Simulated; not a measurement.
All numbers below come from DFT PBE, scalar-relativistic, plane waves, PAW. Settings: cutoff 420 eV, Γ-centred meshes spaced at most about 0.3 Å⁻¹, and about 0.25 Å⁻¹ or finer for metals (2π included), Gaussian smearing. No spin polarisation in the final relaxations.

Temperature and zero-point effects are left out. All come from trial cells, and lower structures may exist.

Question: These unrelaxed guesses for Cd3Te are each relaxed within their symmetry. Order them by the energy at which they end, lowest first.
A.

```cif
data_structure
_symmetry_space_group_name_H-M 'Im-3m'
_symmetry_Int_Tables_number 229
_cell_length_a 6.0083
_cell_length_b 6.0083
_cell_length_c 6.0083
_cell_angle_alpha 90.000
_cell_angle_beta 90.000
_cell_angle_gamma 90.000
_cell_volume 216.90
loop_
_atom_site_label
_atom_site_type_symbol
_atom_site_symmetry_multiplicity
_atom_site_Wyckoff_symbol
_atom_site_fract_x
_atom_site_fract_y
_atom_site_fract_z
_atom_site_occupancy
Cd1 Cd 6 b 0.50000 0.00000 0.00000 1
Te1 Te 2 a 0.00000 0.00000 0.00000 1
```

B.

```cif
data_structure
_symmetry_space_group_name_H-M 'Cmmm'
_symmetry_Int_Tables_number 65
_cell_length_a 3.7708
_cell_length_b 5.2807
_cell_length_c 10.7903
_cell_angle_alpha 90.000
_cell_angle_beta 90.000
_cell_angle_gamma 90.000
_cell_volume 214.86
loop_
_atom_site_label
_atom_site_type_symbol
_atom_site_symmetry_multiplicity
_atom_site_Wyckoff_symbol
_atom_site_fract_x
_atom_site_fract_y
_atom_site_fract_z
_atom_site_occupancy
Cd1 Cd 4 l 0.50000 0.00000 0.74671 1
Cd2 Cd 2 d 0.00000 0.00000 0.50000 1
Te1 Te 2 a 0.00000 0.00000 0.00000 1
```

C.

```cif
data_structure
_symmetry_space_group_name_H-M 'Pm-3n'
_symmetry_Int_Tables_number 223
_cell_length_a 5.8537
_cell_length_b 5.8537
_cell_length_c 5.8537
_cell_angle_alpha 90.000
_cell_angle_beta 90.000
_cell_angle_gamma 90.000
_cell_volume 200.58
loop_
_atom_site_label
_atom_site_type_symbol
_atom_site_symmetry_multiplicity
_atom_site_Wyckoff_symbol
_atom_site_fract_x
_atom_site_fract_y
_atom_site_fract_z
_atom_site_occupancy
Cd1 Cd 6 c 0.00000 0.50000 0.25000 1
Te1 Te 2 a 0.00000 0.00000 0.00000 1
```

D.

```cif
data_structure
_symmetry_space_group_name_H-M 'Pm-3m'
_symmetry_Int_Tables_number 221
_cell_length_a 5.0533
_cell_length_b 5.0533
_cell_length_c 5.0533
_cell_angle_alpha 90.000
_cell_angle_beta 90.000
_cell_angle_gamma 90.000
_cell_volume 129.04
loop_
_atom_site_label
_atom_site_type_symbol
_atom_site_symmetry_multiplicity
_atom_site_Wyckoff_symbol
_atom_site_fract_x
_atom_site_fract_y
_atom_site_fract_z
_atom_site_occupancy
Cd1 Cd 3 d 0.00000 0.50000 0.00000 1
Te1 Te 1 a 0.00000 0.00000 0.00000 1
```

Answer: A (ends in Im-3m, 0 meV/atom), B (ends in Cmmm, 16 meV/atom), C (ends in Pm-3n, A15 type, 57 meV/atom), D (ends in Pm-3m, anti-ReO3 type, 0.36 eV/atom). Even the lowest end lies +0.05 eV/atom against the elements.

These runs have no spin–orbit coupling, which can matter for Te. Cells relaxed within their symmetry can be saddle points. Some structure types and database cells were kept out of the candidates from the start, so a known form may be missing.

Run times: 4 of the runs behind this (PBE cell relaxation; inputs of 4 to 8 atoms) took 34 s to 17 min of wall time each, on one thread of Arm Neoverse V2. Launch command: `dft run input.yaml --threads 1 --pin off --max-ram 2560MiB --backend cpu --events-out ev --progress --plain --runs-dir out`. The hosts were shared, and the program was a development build.
